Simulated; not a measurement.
## GaSn₄S₃: from a guess to a relaxed structure

Computed with DFT PBE, scalar-relativistic, plane waves, PAW. Cutoff 420 eV, Gaussian smearing, Γ-centred meshes. Cell and atoms relax first on a coarse mesh, the cell is then made exact in the group found at 0.06 to 0.08 Å, and last on a converged mesh; the steps can't lower the symmetry of their start. No spin polarisation.

This trial cell of GaSn₄S₃ was written down by chemical analogy (P4/mmm, No. 123). Its size is a guess.

```cif
data_structure
_symmetry_space_group_name_H-M 'P4/mmm'
_symmetry_Int_Tables_number 123
_cell_length_a 4.1200
_cell_length_b 4.1200
_cell_length_c 11.3200
_cell_angle_alpha 90.000
_cell_angle_beta 90.000
_cell_angle_gamma 90.000
_cell_volume 192.15
loop_
_atom_site_label
_atom_site_type_symbol
_atom_site_symmetry_multiplicity
_atom_site_Wyckoff_symbol
_atom_site_fract_x
_atom_site_fract_y
_atom_site_fract_z
_atom_site_occupancy
Ga1 Ga 1 c 0.50000 0.50000 0.00000 1
Sn1 Sn 2 h 0.50000 0.50000 0.25000 1
Sn2 Sn 1 a 0.00000 0.00000 0.00000 1
Sn3 Sn 1 b 0.00000 0.00000 0.50000 1
S1 S 1 d 0.50000 0.50000 0.50000 1
S2 S 2 g 0.00000 0.00000 0.75000 1
```

The zero of energy is the elements' standard structures at the same level; no fitted shifts are applied. The references include grey tin.

Task: Which structure results?

Result: The symmetry stays P4/mmm (No. 123). The volume per atom grows by 2.0 %, from 24.0 to 24.5 Å³. The shortest distance goes from 2.83 Å (Ga–Sn and Sn–S) to 2.87 Å (Sn–S). Conventional cell: a = 4.099 Å, c = 11.667 Å. Ga is surrounded by 6 Sn at 2.90–2.91 Å; Sn on a site of symmetry 4mm is surrounded by 5 S at 2.90–2.92 Å and 1 Ga at 2.91 Å; Sn on a site of symmetry 4/mmm has 4 Ga at 2.90 Å and 2 S at 2.96 Å; around Sn on a second site of symmetry 4/mmm lie 6 S at 2.87–2.90 Å; around S on a site of symmetry 4/mmm lie 6 Sn at 2.90–2.92 Å; 1 more site not described.

```
Ga Sn S
1.0
     4.09872    0.00000    0.00000
     0.00000    4.09872    0.00000
     0.00000    0.00000   11.66739
Ga Sn S
1 4 3
Direct
  0.50000 0.50000 0.00000
  0.50000 0.50000 0.24962
  0.50000 0.50000 0.75038
  0.00000 0.00000 0.00000
  0.00000 0.00000 0.50000
  0.50000 0.50000 0.50000
  0.00000 0.00000 0.74636
  0.00000 0.00000 0.25364
```

Task: How does it come out in energy, and is it a metal?

Result: The energy over the elements is −0.25 eV/atom. The gap on the 8×8×4 mesh of the 8-atom cell is 0 eV (a metal).

The last run used Gaussian smearing of 0.10 eV. An odd number of electrons in the primitive cell allows no gap without spin; a larger cell or a magnetic state could open one. The reference form of S is held partly by dispersion forces, which this level lacks. A later test with randomly moved atoms led to a structure 10 meV/atom lower, so this end is a saddle point or a shallow minimum. Another cell of the same search, in P1, lies 49 meV/atom lower, so this cell isn't the stable form at this level.

Timing: 3 of the runs behind this (PBE cell relaxation; inputs of 8 atoms) took 20 s to 7.5 min of wall time each, on one thread of Intel Xeon 6975P-C (Granite Rapids). Launch command: `dft run input.yaml --threads 1 --pin off --max-ram 2560MiB --backend cpu --events-out ev --progress --plain --runs-dir out`. The hosts were shared, and the program was a development build.
